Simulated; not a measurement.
CaO, h-MgO type at its r2SCAN geometry, run at 4 levels of theory. All values are calculated for a non-magnetic cell, which may be hypothetical.

The LDA input:
```yaml
crystal:
  lattice:
    - [3.9810268624, 0.0, 0.0]
    - [-1.9905134312, 3.447670396, 0.0]
    - [0.0, 0.0, 4.7701156015]
  atoms:
    - { symbol: Ca, position: [0.3333333333, 0.6666666667, 0.25] }
    - { symbol: Ca, position: [0.6666666667, 0.3333333333, 0.75] }
    - { symbol: O, position: [0.6666666667, 0.3333333333, 0.25] }
    - { symbol: O, position: [0.3333333333, 0.6666666667, 0.75] }
kpoints:
  mp_grid: { grid: [12, 12, 6] }
  band_path:
    path:
      - [0.0, 0.0, 0.0]
      - [0.5, 0.0, 0.0]
      - [0.3333333333, 0.3333333333, 0.0]
      - [0.0, 0.0, 0.5]
      - [0.5, 0.0, 0.5]
      - [0.3333333333, 0.3333333333, 0.5]
    npoints: 1
hamiltonian:
  xc: lda
scf:
  occupations: { method: fixed }
  n_extra_bands: 5
output:
  forces: true
  stress: true
  eigenvalues: true
```

Main results, then, where recorded, the levels near the gap in eV from the Fermi energy (columns number the bands from 0), one row a point of the path (Γ, M, K, A, L, H):
```
Crystal: 4 atoms, lattice volume = 65.471 Å³
Symmetry: 24 space group operations
Space group: P63/mmc (ITA 194)
```
```
Basis set: ecut = 420 eV, 1311 PW (Γ)
k-points: 76 of 864
SCF converged after 7 iterations
Free energy (F): -4662.777220 eV
Fermi energy:    5.502482 eV
--- Stress (GPa, compression-positive) ---
       -4.837757       0.000000       0.000000
        0.000000      -4.837757       0.000000
        0.000000       0.000000      -5.494499
  P = ⅓ Tr σ = -5.0567 GPa (-50.567 kbar)
```
```tsv
band_13	band_14	band_15	band_16	band_17	band_18
-1.179	-1.098	0.000	3.035	6.041	6.041
-0.846	-0.613	-0.388	4.557	5.128	5.139
-0.729	-0.729	-0.278	3.889	3.897	7.204
-1.319	-1.319	-1.319	4.853	4.853	7.732
-1.082	-0.769	-0.769	5.232	5.232	7.256
-0.948	-0.936	-0.936	4.623	4.623	7.412
```

LDA gives a direct gap of 3.03 eV at Γ.

Problem. In the first input these blocks are replaced (the band path and keys that only write files left aside):
```yaml
hamiltonian:
  xc: r2scan
```
What comes out?

Solution.
```
Basis set: ecut = 500 eV, 1667 PW (Γ)
k-points: 76 of 864
SCF converged after 7 iterations
Free energy (F): -4787.785337 eV
Fermi energy:    5.567584 eV
--- Stress (GPa, compression-positive) ---
       -0.001908       0.000000       0.000000
        0.000000      -0.001908       0.000000
        0.000000       0.000000      -0.009091
  P = ⅓ Tr σ = -0.0043 GPa (-0.043 kbar)
```
```tsv
band_13	band_14	band_15	band_16	band_17	band_18
-1.158	-1.088	0.000	3.632	6.817	6.817
-0.830	-0.583	-0.382	5.146	5.804	5.884
-0.708	-0.708	-0.278	4.492	4.582	7.919
-1.290	-1.290	-1.290	5.466	5.466	8.491
-1.058	-0.753	-0.753	5.848	5.848	8.014
-0.927	-0.914	-0.914	5.240	5.240	8.162
```
r2SCAN gives a direct gap of 3.63 eV at Γ. The mean stress is close to zero (0.00 GPa).

Problem. In the first input these blocks are replaced (the band path and keys that only write files left aside):
```yaml
crystal:
  host: atoms
kpoints:
  mp_grid: { grid: [6, 6, 4] }
hamiltonian:
  xc:
    exchange: pbe
    correlation: pbe
    exx: { coeff: inverse_dielectric }
```
What comes out?

Solution.
```
ε∞ on k-mesh 6×6×4 of a primitive cell: xx 3.3191, yy 3.3191, zz 3.4072; 3/Tr ε∞, of that cell with its empty space = 0.29864556046821067
Basis set: ecut = 420 eV, 1311 PW (Γ)
k-points: 21 of 144
hybrid outer 1: dexx = +3.797e-2 eV, tail = 8.01e-5 eV
hybrid outer 2: dexx = +3.144e-6 eV, tail = 5.09e-8 eV, Δε = 2.88e-3 eV
hybrid SCF converged: 2 outer / 11 inner (+2 warm-up)
Free energy (F): -4777.343153 eV
Fermi energy:    4.187952 eV
--- Stress (GPa, compression-positive) ---
       -0.133254       0.000000       0.000000
        0.000000      -0.133254       0.000000
        0.000000       0.000000      -0.347345
  P = ⅓ Tr σ = -0.2046 GPa (-2.046 kbar)
```
```tsv
band_13	band_14	band_15	band_16	band_17	band_18
-1.203	-1.203	0.000	5.701	9.428	9.428
-0.945	-0.639	-0.399	7.456	8.218	8.397
-0.796	-0.796	-0.299	6.793	6.942	10.536
-1.369	-1.369	-1.369	7.651	7.651	11.309
-1.133	-0.818	-0.818	8.189	8.189	10.730
-1.007	-0.976	-0.976	7.588	7.588	10.883
```
With DDH-PBE0 the gap is 5.70 eV and direct, at Γ. The mean stress, -0.2 GPa, is small, and the program warns that its thresholds are loose for a hybrid's stress.

Problem. Another run on the same cell gave
```
Basis set: ecut = 420 eV, 1311 PW (Γ)
k-points: 21 of 144
hybrid outer 1: dexx = +2.302e-2 eV, tail = 3.87e-5 eV
hybrid outer 2: dexx = +1.001e-6 eV, tail = 2.29e-8 eV, Δε = 2.10e-3 eV
hybrid SCF converged: 2 outer / 11 inner (+2 warm-up)
Free energy (F): -4776.965095 eV
Fermi energy:    4.480538 eV
--- Stress (GPa, compression-positive) ---
        0.143019       0.000000       0.000000
        0.000000       0.143019       0.000000
        0.000000       0.000000       0.040019
  P = ⅓ Tr σ = 0.1087 GPa (1.087 kbar)
```
```tsv
band_13	band_14	band_15	band_16	band_17	band_18
-1.198	-1.198	0.000	5.281	8.886	8.886
-0.930	-0.633	-0.398	7.000	7.732	7.878
-0.785	-0.785	-0.296	6.337	6.463	10.000
-1.360	-1.360	-1.360	7.211	7.211	10.730
-1.124	-0.810	-0.810	7.726	7.726	10.172
-0.997	-0.969	-0.969	7.122	7.122	10.322
```
Which level of theory and mesh gave it?

Solution. It is PBE0, judged by the exchange loop and the size of the gap (a near hybrid could fit too), on 6×6×4; the blocks that differ from the first input, but for the band path:
```yaml
kpoints:
  mp_grid: { grid: [6, 6, 4] }
hamiltonian:
  xc: pbe0
```
PBE0 gives a direct gap of 5.28 eV at Γ. The mean stress, +0.1 GPa, is small, and the program warns that its thresholds are loose for a hybrid's stress.

Small level splittings and stresses of the hybrids carry the error of their coarser meshes.

Totals of different functionals can't be compared.

The meshes of the hybrids are coarse, so their gaps aren't converged to the digits shown.

Cost: 8 timed runs behind this (inputs of 4 atoms) needed 6.5 s to 3.1 min of wall time each (median 51 s), on 2 threads of Intel Xeon at 2.5 GHz (Skylake/Cascade Lake). Of these: LDA single point, 6.5 s; PBE band structure, 14 s; r2SCAN single point, 19 s; r2SCAN relaxation, 39 s; PBE relaxation, 69 s; PBE0 single point, 2.7 min. Launch command: `dft run input.yaml --threads 2 --pin off --max-ram 2211MiB --backend cpu --events-out ev --progress --plain --runs-dir out`. The times give a sense of scale, and aren't a controlled comparison. The machines were shared, and the program was a development build.
